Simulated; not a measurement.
Input

```yaml
crystal:
  lattice:
    - [0.0, 1.7955358217, 1.7955358217]
    - [1.7955358217, 0.0, 1.7955358217]
    - [1.7955358217, 1.7955358217, 0.0]
  atoms:
    - { symbol: Ru, position: [0.0, 0.0, 0.0] }
hamiltonian:
  xc: lda
  pseudopotentials:
    kind: paw
    paw:
      Ru: "pseudopotentials/Ru.paw"
basis:
  ecutwfc: 420
  fft_grid_basis: typed
kpoints:
  mp_grid: { grid: [16, 16, 16], shift: [0, 0, 0] }
magnetization:
  spin_polarized: false
scf:
  occupations: { method: fermi_dirac, width: 0.1 }
  lower_state_search: "off"
output:
  stress: true
```

Terminal output

```
Warning: the record states the generating functional pbe (its physics header spells it `PBE`), which answers neither for hamiltonian.xc's functional nor for the lda family's — results may be inconsistent (PPs are generated against a specific XC)
Engine: dft, aarch64-unknown-linux-gnu
Pseudopotentials: kind: paw
Pseudopotential: Ru, paw, valence charge 16, recommended cutoff 420 eV (normal) 
Functional definition: SPW92
  exchange = slater_x
  correlation = pw_c
Crystal: 1 atoms, lattice volume = 11.577 Å³
Basis set: ecut = 420 eV, 259 PW (Γ)
Bands: 12, of which v1, the nominal top of the filled ones, is band 8 counted from 1 (7 counted from 0)
Symmetry: 48 space group operations
Space group: Fm-3m (ITA 225), of the structure as read, at distance tolerance 2.3e-5 Å
k-points: 145 of 4096
Non-local potential: Ru, projectors of the file, l = 0: 3, l = 1: 2, l = 2: 2, l = 3: 1
PAW form: soft (Blöchl's): semilocal exchange-correlation on the pseudo side does not see the compensation charge
PAW frozen core: Ru, regenerated for the run's functional, and the local potential with it (the file was generated under x = pbe(κ = 0.804, μ = 0.2195149727645171), c = pbe(β = 0.06672455060314922))
PAW one-centre angular grid: Ru, 590 points (default); XC on 64 Gauss nodes
Initial density: superposition of atomic densities (neutral atoms: chi_scale 0, normalization atom), corrected by the library's trained network
Initial wavefunctions: pseudopotential atomic-orbital guess
Functional: x = slater, c = lda
SCF iter   1: F=—  HF=-5757.923509 eV  |F-HF|=—  |Δ(HF+E_count)|=         —  Δρ=1.10e-2  dr2=8.32e-3  ethr=1.77e-3  ⟨swp⟩=5.2  Hψ=9753  notcnv=0
SCF iter   2: F=—  HF=-5757.920298 eV  |F-HF|=—  |Δ(HF+E_count)|=   3.21e-3  Δρ=3.39e-3  dr2=2.72e-4  ethr=5.20e-5  ⟨swp⟩=2.9  Hψ=4204  notcnv=0
SCF iter   3: F=—  HF=-5757.920338 eV  |F-HF|=—  |Δ(HF+E_count)|=   3.99e-5  Δρ=1.68e-3  dr2=5.17e-5  ethr=1.70e-6  ⟨swp⟩=2.1  Hψ=2914  notcnv=0
SCF iter   4: F=—  HF=-5757.920373 eV  |F-HF|=—  |Δ(HF+E_count)|=   3.57e-5  Δρ=2.06e-4  dr2=1.01e-6  ethr=3.23e-7  ⟨swp⟩=2.0  Hψ=1884  notcnv=0
iter 5 did not close the SCF: its close was put off for the readings that it lacked (scf_convergence_deferred on its scf_iter line)
SCF iter   5: F=-5757.920374 eV  HF=-5757.920374 eV  |F-HF|=4.47e-10  |Δ(HF+E_count)|=   1.08e-6  Δρ=5.35e-6  dr2=7.91e-10  ethr=6.32e-9  ⟨swp⟩=2.8  Hψ=2897  notcnv=0
SCF iter   6: F=-5757.920374 eV  HF=-5757.920374 eV  |F-HF|=1.27e-11  |Δ(HF+E_count)|=  7.29e-10  Δρ=7.38e-7  dr2=3.37e-11  ethr=4.95e-12  ⟨swp⟩=1.1  Hψ=5348  notcnv=0
SCF 1 converged in 6 iterations: F = -5757.920374 eV  dr2 = 3.37e-11
SCF converged after 6 iterations
Free energy (F): -5757.920374 eV
Harris-Foulkes:  -5757.920374 eV  (|F-HF|=1.27e-11)
Internal energy: -5757.891747 eV  (E = F + TS)
E sigma→0 (E₀):  -5757.906061 eV
Entropy (-TS):   -0.028628 eV (-28.628 meV/atom)
Fermi energy:    28.116764 eV
--- Per-component energies (eV) ---
  E_band       = 14.183005
  E_kinetic    = 522.678622
  E_local      = -1096.479265  (includes V_loc(G=0)·N_el)
  E_nonlocal   = 349.796449
  E_hartree    = 353.346635
  E_xc         = -192.447696
  E_vxc        = -242.724993  (∫ρ·V_xc dr)
  E_paw        = -3342.130133  (= ΣΔE_a)
  E_vpaw       = -225.780619  (= ΣTr[D̂ρ^β])
  E_aug_tail   = -0.000218  (compensation charges beyond the density's cutoff)
  E_ewald      = -2353.227827
  E_core_change = 0.571685  (= ΣΔE_core)
  E_smearing   = -0.028628  (= −TS)
  E_closure    = -0.000000  (closes the sum)
  Σ components = -5757.920374   (vs F -5757.920374, Δ=0.00e0)
--- Stress (GPa, compression-positive) ---
       61.822254      -0.000000       0.000000
       -0.000000      61.822254      -0.000000
        0.000000      -0.000000      61.822254
  P = ⅓ Tr σ = 61.8223 GPa (618.223 kbar)
```

The run behind this took 0.75 s on 2 threads of Arm Neoverse V2. The host was shared with other jobs. The program was a development build.
